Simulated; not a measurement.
## A free-standing layer: BiB (GaSe-type layer)

A guessed layer is relaxed in its plane on PAW files, symmetry kept. The start:

```
CELL_PARAMETERS angstrom
3.59600 0.00000 0.00000
-1.79800 3.11423 0.00000
0.00000 0.00000 22.00000
ATOMIC_POSITIONS crystal
B 0.33333 0.66667 0.53818
B 0.33333 0.66667 0.46182
Bi 0.66667 0.33333 0.58564
Bi 0.66667 0.33333 0.41436
```

Computed with an electronic-structure code; functional PBEsol, scalar-relativistic. Settings: a Γ-centred 12×12×1 k mesh, Fermi–Dirac smearing of 0.05 eV, no spin polarisation. Methods: LAPW: all electrons, basis error target 1 meV/atom; PAW: frozen-core files, cutoff 420 eV.

The relaxation takes a 12×12×1 mesh and no images along the normal. Single points take 16 Å of vacuum and a dipole correction. Whether the layer is stable against distortions or other structures wasn't tested.

Spin–orbit coupling is left out, which matters for the heavy atoms. The PAW files were made under PBE.

Question: What geometry does it relax to?

Answer: a = 3.596 Å, 4.111 Å between the outer atoms, shortest distance 1.579 Å. The cell:
```xyz
4
Lattice="3.5964 0.0000 0.0000 -1.7982 3.1145 0.0000 0.0000 0.0000 20.1112" Properties=species:S:1:pos:R:3 pbc="T T T"
B     0.0000    2.0764   10.8450
B     0.0000    2.0764    9.2662
Bi    1.7982    1.0382   12.1112
Bi    1.7982    1.0382    8.0000
```

Question: What are its gap and its levels against the vacuum?

Answer: LAPW: no gap, work function 4.73 eV. PAW: no gap, work function 4.73 eV.

Question: How does its energy compare with the elements (B alpha-B12, Bi A7)?

Answer: It lies at +0.848 eV/atom by LAPW and +0.847 eV/atom by PAW.

Question: Both vectors of the plane are scaled by 1.1, heights and fractions held. What does LAPW give on a 9×9×1 mesh?

Answer: The energy rises by 167.9 meV/atom, the mean stress in the plane is -7.8 N/m (positive in compression), and the sheet is: no gap, work function 4.52 eV. Read as harmonic, ΔE/(A·ε²) = C11 + C12 ≈ 96 N/m with the atoms clamped, a rough figure, since a strain of this size isn't harmonic. The energy difference spans two meshes, which adds about a meV/atom of noise.

Question: Both vectors of the plane are scaled by 0.97, heights and fractions held. What does LAPW give?

Answer: The energy rises by 19.9 meV/atom, the mean stress in the plane is 4.1 N/m (positive in compression), and the sheet is: no gap, work function 4.80 eV. Read as harmonic, ΔE/(A·ε²) = C11 + C12 ≈ 130 N/m with the atoms clamped, a rough figure, since a strain of this size isn't harmonic.

Cost: 7 timed runs behind this (inputs of 4 atoms) needed 8.9 s to 3.5 min of wall time each (median 50 s), on 2 threads of Arm Neoverse V2. Launch command: `dft run input.yaml --threads 2 --pin off --max-ram 5120MiB --backend cpu --events-out ev --progress --plain --runs-dir out`. The hosts were shared with other jobs. The program was a development build.
